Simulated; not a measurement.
ZnCd₃S₄: relaxed-ion elastic tensor

The calculation used DFT PBE, scalar-relativistic, plane waves, PAW. Plane waves to 420 eV; Γ-centred k mesh 8×4×4; fixed occupations. No spin polarisation.

Equilibrium structure at this level:
```
CELL_PARAMETERS angstrom
4.09402 0.00000 0.00000
0.00000 4.10729 5.82107
0.00000 -4.10729 5.82107
ATOMIC_POSITIONS crystal
Zn 0.00000 0.50023 0.50023
Cd 0.00000 0.00143 0.00143
Cd 0.50000 0.49744 0.00263
Cd 0.50000 0.00263 0.49744
S 0.50000 0.38701 0.38701
S 0.00000 0.85567 0.38100
S 0.00000 0.38100 0.85567
S 0.50000 0.87460 0.87460
```

The cell was found from a structure generator's guess, not taken from experiment.

Task: Give the relaxed-ion elastic constants (GPa, Voigt order xx yy zz yz xz xy, on the Cartesian axes of the cell above).

Result:
```
86.3 30.9 47.8  0.0  0.0  0.0
30.9 90.8 49.3  0.0  0.0  0.0
47.8 49.3 72.4  0.0  0.0  0.0
 0.0  0.0  0.0 29.1  0.0  0.0
 0.0  0.0  0.0  0.0 28.5  0.0
 0.0  0.0  0.0  0.0  0.0 11.6
```

Task: Is the crystal stable against homogeneous strain?

Result: Yes: the least eigenvalue of the tensor is 11.6 GPa.

Task: And the moduli of a polycrystal (Hill averages)?

Result: B = 56 GPa, G = 20 GPa, E = 54 GPa, ν = 0.34.

The PBE elastic-constant run behind this (8 atoms in its input) took 19 min of wall time on 4 threads of Arm Neoverse V1, with a peak memory of 1 GiB. Launch command: `dft run input.yaml --threads 4 --pin off --max-ram 8192MiB --backend cpu --events-out ev --progress --plain --runs-dir out`. The host was shared, so the time is rough. The program was a development build.
